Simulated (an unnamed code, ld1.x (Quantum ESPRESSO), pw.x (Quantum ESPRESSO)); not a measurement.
**Ru (Z = 44): does the PAW potential hold in the solid?**

* Element: Ru
* Generator: ld1.x (Quantum ESPRESSO) 7.5
* Type: PAW
* Functional: PBE
* Relativity: scalar-relativistic
* Frozen core: [Kr]
* Valence charge: 8
* Reference configuration: 4d7 5s1 5p0
* Partial waves: 5s (bound): rcut 2.15, rcutus 2.85 bohr; 5s channel at 0.15 Ry: rcut 2.15, rcutus 2.85 bohr; 5p (bound, empty): rcut 2.65, rcutus 3.05 bohr; 5p channel at 0.3 Ry: rcut 2.65, rcutus 3.05 bohr; 4d (bound): rcut 1.25, rcutus 1.40 bohr; 4d channel at 3.05 Ry: rcut 1.25, rcutus 1.40 bohr
* Local potential: all-electron potential smoothed inside 2.70 bohr (lloc = -1)
* Core correction: a·sin(br)/r model core, default radius (core density twice the valence density)
* Augmentation charge: PSQ, inside the norm-conserving radii

Atomic tests: cutoffs needed: 50 Ry and 90 Ry (the cutoffs (Ry, on a coarse ladder) from which the occupation-weighted sum of valence levels, in a spherical-Bessel basis at the reference potential, stays within 10 and 1 mRy of its value at 400 Ry); ghost test: no extra level below or beside the all-electron valence levels (s, p, d, f tested) (spherical-Bessel basis up to 400 Ry, 20 bohr box); configuration tests: 1 of 7 tests not solved or not reliable.

Crystal test: fcc Ru in pw.x 7.5, no spin, 15³ k-points, Fermi–Dirac smearing 0.01 Ry, cutoffs 110/880 Ry. The reference is all-electron LAPW (unnamed code) with the same functional, mesh and smearing; V0 and B0 come from Birch–Murnaghan fits to the pressures at five volumes. Errors are pseudo minus all-electron; Δ is the rms difference of the E(V) curves that follow from these fits, minima aligned, over ±6 % about the mean V0. Mesh and smearing are coarse, so the numbers serve the comparison and aren't converged zero-temperature values; the lattice is a test structure that the element need not adopt.

```tsv
V (Å³/atom)	P all-electron (GPa)	P pseudo (GPa)
13.123	18.67	27.56
13.469	9.10	16.77
13.814	0.83	7.48
14.159	-6.32	-0.52
14.505	-12.49	-7.40
```

All-electron: a0 = 3.812 Å (V0 = 13.85 Å³/atom), B0 = 303.1 GPa.

Pseudopotential: mean pressure error (GPa): +6.82; a0 (Å): 3.838; a0 error (%): +0.68; B0 error (%): +1.2; Δ (meV/atom): 19.3. The largest radius (3.05 bohr) exceeds half the bond length (2.54 bohr), so the spheres overlap, which is one possible source of error among others. This is a poor potential for the solid. Atomic configuration tests: 1 of 7 tests not solved or not reliable.

Problem. At the middle volume, how do free energy and pressure move when the wave cutoff is lowered (ecutrho held at 880 Ry)?

Solution.

```
cutoff (Ry)  shift of F (meV/atom)  shift of P (GPa)
         50                  +90.3             -7.83
         66                  +30.4             -0.22
         88                   +4.2             -0.48
```

The run at the middle volume (120 k-points, 8 iterations) took about 40 s on one core of a shared host (Neoverse-V1, 32 threads, 247 GiB, load 22).
